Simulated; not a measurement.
BaF₂ as a 2H monolayer at its r2SCAN geometry, run in a plane-wave code at 4 levels of theory. Values at 0 K without nuclear motion; no magnetic order is allowed, and the phase may be a hypothetical one.

The LDA input:
```yaml
crystal:
  lattice:
    - [3.942954757, 0.0, 0.0]
    - [-1.9714773785, 3.4146989855, 0.0]
    - [0.0, 0.0, 30.2798258392]
  atoms:
    - { symbol: Ba, position: [0.3333333333, 0.6666666667, 0.2972276012] }
    - { symbol: F, position: [0.6666666667, 0.3333333333, 0.3392795052] }
    - { symbol: F, position: [0.6666666667, 0.3333333333, 0.2551756973] }
  periodic: [true, true, false]
kpoints:
  mp_grid: { grid: [12, 12, 1] }
  band_path:
    path:
      - [0.0, 0.0, 0.0]
      - [0.5, 0.0, 0.0]
      - [0.3333333333, 0.3333333333, 0.0]
      - [0.1875, 0.1875, 0.0]
    npoints: 1
hamiltonian:
  xc: lda
scf:
  occupations: { method: fixed }
  n_extra_bands: 4
output:
  forces: true
  stress: true
  eigenvalues: true
```

Main results, then, where recorded, the levels near the gap in eV from the Fermi energy (columns number the bands from 0), one row a point of the path (Γ, M, K, K–Γ (0.44)):
```
Crystal: 3 atoms, lattice volume = 407.688 Å³
Symmetry: 12 space group operations
Space group: P-6m2 (ITA 187)
```
```
Basis set: ecut = 420 eV, 8081 PW (Γ)
k-points: 19 of 144 (time reversal used)
SCF converged after 6 iterations
Free energy (F): -7371.967461 eV
Fermi energy:    -8.656839 eV
--- Forces (eV/Å), atoms counted from 1 ---
  atom   1  Ba      0.00000      0.00000      0.00000
  atom   2  F       0.00000      0.00000    -0.36780
  atom   3  F       0.00000      0.00000      0.36780
--- 2D stress c σ (N/m, compression-positive) ---
       -1.911132       0.000000       0.000000
        0.000000      -1.911132       0.000000
        0.000000       0.000000       0.000000
  P = ½ c Tr σ = -1.9111 N/m
```
```tsv
band_8	band_9	band_10	band_11	band_12	band_13	band_14
-1.158	-1.007	-1.007	-0.041	5.499	7.193	7.875
-0.808	-0.721	-0.561	-0.010	6.214	7.665	8.259
-1.101	-0.423	-0.404	-0.021	6.350	8.146	8.437
-1.177	-0.701	-0.644	0.001	6.305	7.746	7.788
```

LDA gives an indirect gap of 5.50 eV, from K–Γ (0.44 of the way from K) to Γ; the least direct gap is 5.54 eV at Γ.

PBE+SOC. Against the first input these blocks differ (the band path and keys that only write files left aside):
```yaml
hamiltonian:
  xc: pbe
scf:
  occupations: { method: fixed }
  n_extra_bands: 8
magnetization:
  noncollinear: true
  spin_orbit: true
```

```
Basis set: ecut = 420 eV, 8081 PW (Γ)
k-points: 19 of 144 (time reversal used)
SCF converged after 8 iterations
Free energy (F): -7576.053065 eV
Fermi energy:    -8.327002 eV
--- Forces (eV/Å), atoms counted from 1 ---
  atom   1  Ba      0.00000      0.00000      0.00000
  atom   2  F       0.00000      0.00000      0.11412
  atom   3  F       0.00000      0.00000    -0.11412
--- 2D stress c σ (N/m, compression-positive) ---
        0.473305       0.000000       0.000000
        0.000000       0.473305       0.000000
        0.000000       0.000000       0.000000
  P = ½ c Tr σ = 0.4733 N/m
```
```tsv
band_16	band_17	band_18	band_19	band_20	band_21	band_22	band_23	band_24	band_25	band_26	band_27	band_28	band_29
-1.094	-1.094	-1.002	-1.002	-0.965	-0.965	-0.043	-0.043	5.764	5.764	7.150	7.150	7.626	7.626
-0.822	-0.822	-0.693	-0.693	-0.537	-0.537	-0.010	-0.010	6.412	6.412	7.772	7.772	8.294	8.294
-1.122	-1.036	-0.539	-0.414	-0.362	-0.324	-0.022	-0.020	6.534	6.619	8.175	8.176	8.568	8.578
-1.157	-1.121	-0.740	-0.700	-0.617	-0.590	0.000	0.001	6.501	6.543	7.760	7.763	7.839	7.839
```

The PBE+SOC gap is indirect, 5.76 eV (K–Γ (0.44 of the way from K) to Γ), below the direct gap of 5.81 eV at Γ. The mean in-plane stress at these positions is +0.47 N/m, compression counted positive.

Problem. Another run on the same cell gave
```
Basis set: ecut = 500 eV, 10305 PW (Γ)
k-points: 19 of 144 (time reversal used)
SCF converged after 6 iterations
Free energy (F): -7589.433783 eV
Fermi energy:    -8.760710 eV
--- Forces (eV/Å), atoms counted from 1 ---
  atom   1  Ba      0.00000      0.00000      0.00000
  atom   2  F       0.00000      0.00000      0.00037
  atom   3  F       0.00000      0.00000    -0.00037
--- 2D stress c σ (N/m, compression-positive) ---
        0.002038       0.000000       0.000000
        0.000000       0.002038       0.000000
        0.000000       0.000000       0.000000
  P = ½ c Tr σ = 0.0020 N/m
```
```tsv
band_8	band_9	band_10	band_11	band_12	band_13	band_14
-1.118	-0.977	-0.977	-0.035	6.413	7.901	8.487
-0.778	-0.686	-0.545	-0.011	6.949	8.458	9.064
-1.088	-0.405	-0.389	-0.022	7.110	8.931	9.231
-1.116	-0.678	-0.625	0.001	7.058	8.547	8.621
```
Which level of theory and mesh gave it?

Solution. It is r2SCAN, on 12×12×1; the blocks that differ from the first input, but for the band path:
```yaml
hamiltonian:
  xc: r2scan
```
The r2SCAN gap is indirect, 6.41 eV (K–Γ (0.44 of the way from K) to Γ), below the direct gap of 6.45 eV at Γ. The mean stress is close to zero (0.00 N/m).

Problem. In the first input these blocks are replaced (the band path and keys that only write files left aside):
```yaml
kpoints:
  mp_grid: { grid: [6, 6, 1] }
hamiltonian:
  xc: hse06
```
What comes out?

Solution.
```
Basis set: ecut = 420 eV, 8081 PW (Γ)
k-points: 7 of 36 (time reversal used)
Exchange kernel: α = 0.2500, screened, ω = 0.2079 Å⁻¹, Wigner–Seitz truncation, v(0) = 1046.7434 eV·Å³, q-mesh 6×6×1
hybrid outer 1: dexx = +8.283e-3 eV, tail = 1.67e-5 eV
hybrid outer 2: dexx = +3.189e-7 eV, tail = 9.92e-9 eV, Δε = 1.33e-3 eV, ΔF = 2.80e-3 eV/Å
hybrid SCF converged: 2 outer / 15 inner (+2 warm-up)
Free energy (F): -7575.774380 eV
Fermi energy:    -9.857645 eV
--- Forces (eV/Å), atoms counted from 1 ---
  atom   1  Ba      0.00000      0.00000      0.00000
  atom   2  F       0.00000      0.00000    -0.03293
  atom   3  F       0.00000      0.00000      0.03293
--- 2D stress c σ (N/m, compression-positive) ---
        0.050808       0.000000       0.000000
        0.000000       0.050808       0.000000
        0.000000       0.000000       0.000000
  P = ½ c Tr σ = 0.0508 N/m
```
```tsv
band_8	band_9	band_10	band_11	band_12	band_13	band_14
-1.098	-0.981	-0.981	-0.037	7.678	9.059	9.367
-0.761	-0.639	-0.492	-0.016	8.353	9.793	10.299
-1.112	-0.337	-0.334	-0.031	8.521	10.229	10.653
-1.103	-0.649	-0.577	0.001	8.471	9.718	9.775
```
With HSE06 the valence top lies at K–Γ (0.44 of the way from K) and the conduction bottom at Γ, 7.68 eV higher; the smallest vertical gap, at Γ, is 7.71 eV. The mean stress, +0.1 N/m, is small, and the program warns that its thresholds are loose for a hybrid's stress.

The hybrids run on coarser meshes, which limits their stresses and small splittings of levels.

Totals of different functionals, or with and without spin-orbit coupling, can't be compared.

Only the levels marked +SOC include spin-orbit coupling.

The meshes of the hybrids are coarse, so their gaps aren't converged to the digits shown.

For some runs the program warns that the potential is rough where the density is thin, which bears on empty states near the vacuum.

Cost: 7 timed runs behind this (inputs of 3 atoms) took 6 to 38 s of wall time each (median 15 s), on 2 threads of AMD EPYC 7R13 (Zen 3), plus one NVIDIA H100 GPU for 4 of the runs. For example: LDA single point, 6 s on 2 threads; PBE band structure, 8.4 s on 2 threads; r2SCAN single point, 15 s on 2 threads; r2SCAN relaxation, 19 s on one NVIDIA H100 GPU, with 2 threads; PBE relaxation, 28 s on one NVIDIA H100 GPU, with 2 threads; HSE06 single point, 38 s on one NVIDIA H100 GPU, with 2 threads. The times give a sense of scale, and aren't a controlled comparison. The hosts were shared, and the program was a development build.
